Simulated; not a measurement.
# 4 guesses for Be3ZnSe4 and where they end

Method: DFT PBE, scalar-relativistic, plane waves, PAW. All cells share a 420 eV cutoff and Γ-centred k meshes spaced at most about 0.3 Å⁻¹ (2π included). No spin polarisation in the final relaxations.

Each guess was relaxed in cell and atoms at zero pressure, within the symmetry of its start. These are static total energies at zero pressure. Coordination counts Se atoms around Be and Zn (those within 1.25 times the shortest such distance or 1.15 times the sum of covalent radii). For orderings, «n of Z unlike» gives the unlike atoms among the Z nearest shared sites at the start, averaged over those sites.

| guess | made from | start group | V start (Å³/atom) | end group | V end (Å³/atom) | coordination at the end | gap on mesh (eV) | E over the lowest end (meV/atom) |
| --- | --- | --- | --- | --- | --- | --- | --- | --- |
| 1 | Be/Zn on zinc blende sites, 4.0 of 12 unlike | P-4m2 | 18.7 | P-4m2 | 18.8 | Be 4, Zn 4 | 2.61 | 0 |
| 2 | Be/Zn on zinc blende sites, 6.0 of 12 unlike | P-43m | 18.7 | P-43m | 18.8 | Be 4, Zn 4 | 2.75 | 5 |
| 3 | Be/Zn on wurtzite sites, 3.0 of 12 unlike | P3m1 | 18.7 | P3m1 | 18.9 | Be 4, Zn 4 | 2.61 | 20 |
| 4 | Be/Zn on zinc blende sites, 5.0 of 12 unlike | Amm2 | 18.7 | ? | ? | ? | ? | ? |

Guess 4 as it starts:

```cif
data_structure
_symmetry_space_group_name_H-M 'Amm2'
_symmetry_Int_Tables_number 38
_cell_length_a 3.7522
_cell_length_b 7.5044
_cell_length_c 10.6128
_cell_angle_alpha 90.000
_cell_angle_beta 90.000
_cell_angle_gamma 90.000
_cell_volume 298.84
loop_
_atom_site_label
_atom_site_type_symbol
_atom_site_symmetry_multiplicity
_atom_site_Wyckoff_symbol
_atom_site_fract_x
_atom_site_fract_y
_atom_site_fract_z
_atom_site_occupancy
Be1 Be 4 d 0.00000 0.25000 0.25000 1
Be2 Be 2 b 0.50000 0.50000 0.00000 1
Zn1 Zn 2 b 0.50000 0.00000 0.00000 1
Se1 Se 4 e 0.50000 0.25000 0.12500 1
Se2 Se 2 a 0.00000 0.50000 0.37500 1
Se3 Se 2 a 0.00000 0.50000 0.87500 1
```

**Question.** Predict the end of this guess and its energy over the lowest end.

**Answer.** It ends in Be and Zn ordered on zinc blende sites, space group Amm2 (No. 38), with a = 3.755 Å, b = 7.527 Å, c = 10.675 Å, 18.9 Å³/atom and a gap of 2.48 eV; its coordination is Be 4, Zn 4. It lies 10 meV/atom over the lowest end, above guess 2 and below guess 3. Counting Se atoms around Be and Zn, this end and the lowest (guess 1) both have Be 4, Zn 4.

Space group Amm2 (No. 38). a = 3.755 Å, b = 7.527 Å, c = 10.675 Å, α = 90.00°, β = 90.00°, γ = 90.00°
| atom | site | symmetry | x | y | z |
| --- | --- | --- | --- | --- | --- |
| Be | 4d | m.. | 0.0000 | 0.2506 | 0.2498 |
| Be | 2b | mm2 | 0.5000 | 0.5000 | 0.0004 |
| Zn | 2b | mm2 | 0.5000 | 0.5000 | 0.5015 |
| Se | 4e | m.. | 0.5000 | 0.2630 | 0.1314 |
| Se | 2a | mm2 | 0.0000 | 0.5000 | 0.3609 |
| Se | 2a | mm2 | 0.0000 | 0.5000 | 0.8749 |

The zero of energy is the elements' standard structures at the same level; no fitted shifts are applied.

**Question.** Is the lowest end bound against the elements?

**Answer.** Yes: its formation energy is −0.752 eV/atom. A negative formation energy is needed for stability but isn't enough: competing phases decide.

Kohn–Sham gaps at this level usually fall short of measured ones. The reference form of Se is held partly by dispersion forces, which this level lacks. With atoms moved at random, P-4m2, P-43m and P3m1 came back. Other cells relaxed within their symmetry can be saddle points. A lower structure may well exist outside this small set. Some structure types and database cells were kept out of the candidates from the start, so a known form may be missing.

Run times: 4 of the runs behind this (PBE cell relaxation; inputs of 8 atoms) took 6.7 to 53 s of wall time each, on one thread of Intel Xeon 6975P-C (Granite Rapids). Launch command: `dft run input.yaml --threads 1 --pin off --max-ram 2560MiB --backend cpu --events-out ev --progress --plain --runs-dir out`. The hosts were shared, and the program was a development build.
